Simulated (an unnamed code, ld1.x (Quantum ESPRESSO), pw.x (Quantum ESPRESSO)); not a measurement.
# From atom to crystal: ultrasoft potential for Hg

- Element: Hg
- Generator: ld1.x (Quantum ESPRESSO) 7.5
- Type: ultrasoft
- Functional: LDA (PW92)
- Relativity: scalar-relativistic
- Frozen core: [Kr] 4d10 4f14
- Valence charge: 20
- Reference configuration: 5s2 5p6 5d10 6s2 6p0
- Partial waves: 5s (bound): rcut 1.15, rcutus 1.45 bohr; 6s (bound): rcut 1.15, rcutus 1.45 bohr; 5p (bound): rcut 1.35, rcutus 1.85 bohr; 6p (bound, empty): rcut 1.35, rcutus 1.85 bohr; 5d (bound): rcut 1.90, rcutus 2.10 bohr; 5d channel at 0.5 Ry: rcut 1.90, rcutus 2.10 bohr
- Local potential: all-electron potential smoothed inside 1.45 bohr (lloc = -1)
- Core correction: Bessel-smoothed model core inside 1.50 bohr
- Augmentation charge: PSQ, inside the norm-conserving radii

Crystal test: bcc Hg in pw.x 7.5, no spin, 13³ k-points, Fermi–Dirac smearing 0.01 Ry, cutoffs 40/420 Ry. The lattice is a test structure that the element need not adopt, and mesh and smearing are coarse.

pw.x input:

```
&control
  calculation='scf', prefix='x', pseudo_dir='./', outdir='./tmp', tstress=.true., disk_io='low'
/
&system
  ibrav=0, nat=1, ntyp=1, ecutwfc=40, ecutrho=420, nbnd=18,
  occupations='smearing', smearing='fd', degauss=0.01
/
&electrons
  conv_thr=1e-09, mixing_beta=0.4, electron_maxstep=70
/
ATOMIC_SPECIES
Hg 1.0 Hg.UPF
CELL_PARAMETERS angstrom
  -1.78372678 1.78372678 1.78372678
  1.78372678 -1.78372678 1.78372678
  1.78372678 1.78372678 -1.78372678
ATOMIC_POSITIONS crystal
Hg 0.0000 0.0000 0.0000
K_POINTS automatic
13 13 13 0 0 0
```

```bash
pw.x < Hg.scf.in > Hg.scf.out
```

Problem. How does the run end?

Solution. Failed (cdiaghg: S matrix not positive definite). The atomic test gives a lowest overlap eigenvalue of -1.00 in the d channel. The ghost test of this file was not conclusive. Its overlap operator is not positive definite. Atomic configuration tests: test run stopped at test 1 of 9 (negative rho). The log shows:

```
Message from routine setup:
     using ibrav=0 with symmetry is DISCOURAGED, use correct ibrav instead
     lattice parameter (alat)  =       5.8383  a.u.
     unit-cell volume          =     153.1939 (a.u.)^3
     number of electrons       =        20.00
     number of Kohn-Sham states=           18
     kinetic-energy cutoff     =      40.0000  Ry
     charge density cutoff     =     420.0000  Ry
     scf convergence threshold =      1.0E-09
     Exchange-correlation= PW
     number of k points=    84  Fermi-Dirac smearing, width (Ry)=  0.0100
     iteration #  1     ecut=    40.00 Ry     beta= 0.40
     Error in routine cdiaghg (66):
     S matrix not positive definite
```
